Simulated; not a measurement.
A MoTe2 bilayer, stacking AA, relaxed with r2SCAN+rVV10. In-plane lattice: a = 3.538 Å, b = 3.538 Å, γ = 120.0°; thickness between the outer nuclei 11.43 Å. Mo has 6 Te at 2.72 Å; Te has 3 Mo at 2.72 Å.

```cif
data_structure
_symmetry_space_group_name_H-M 'P 1'
_symmetry_Int_Tables_number 1
_cell_length_a 3.5383
_cell_length_b 3.5383
_cell_length_c 45.5344
_cell_angle_alpha 90.000
_cell_angle_beta 90.000
_cell_angle_gamma 120.000
_cell_volume 493.69
loop_
_atom_site_label
_atom_site_type_symbol
_atom_site_fract_x
_atom_site_fract_y
_atom_site_fract_z
_atom_site_occupancy
Mo1 Mo 0.33333 0.66667 0.22135 1
Te1 Te 0.66667 0.33333 0.26080 1
Te2 Te 0.66667 0.33333 0.18194 1
Mo2 Mo 0.33333 0.66667 0.39357 1
Te3 Te 0.66667 0.33333 0.43298 1
Te4 Te 0.66667 0.33333 0.35412 1
```
The sheet repeats along a and b alone.

The questions ask for values computed with an electronic-structure code on this geometry. (Calculated; spin-unpolarised; the phase may be known or hypothetical.)

Q: Is there a gap with LDA, and of what kind?

A: The LDA gap is direct at K: 1.07 eV.

Q: How does the gap change from LDA to r2SCAN (12×12×1)?

A: The r2SCAN gap is direct at K: 1.15 eV. The gap differs by +0.08 eV from LDA's.

Q: Estimate the gap with Hartree-Fock on 6×6×1.

A: The Hartree-Fock gap is direct at K: 5.24 eV. The gap differs by +4.17 eV from LDA's.

No spin-orbit coupling is included; it can move band edges with weight on the heavy atoms by tenths of an eV.

The meshes of the hybrids are coarse, so their gaps aren't converged to the digits shown.

Run times: 6 timed runs behind this (inputs of 6 atoms) took 19 s to 7.4 min of wall time each (median 43 s), on 4 threads of Arm Neoverse V1. Among them: LDA single point, 19 s; r2SCAN single point, 40 s; r2SCAN+rVV10 relaxation, 4.4 min. Launch command: `dft run input.yaml --threads 4 --pin off --max-ram 7372MiB --backend cpu --events-out ev --progress --plain --runs-dir out`. Each time covers all that its run computed. The hosts were shared with other jobs. The program was a development build.
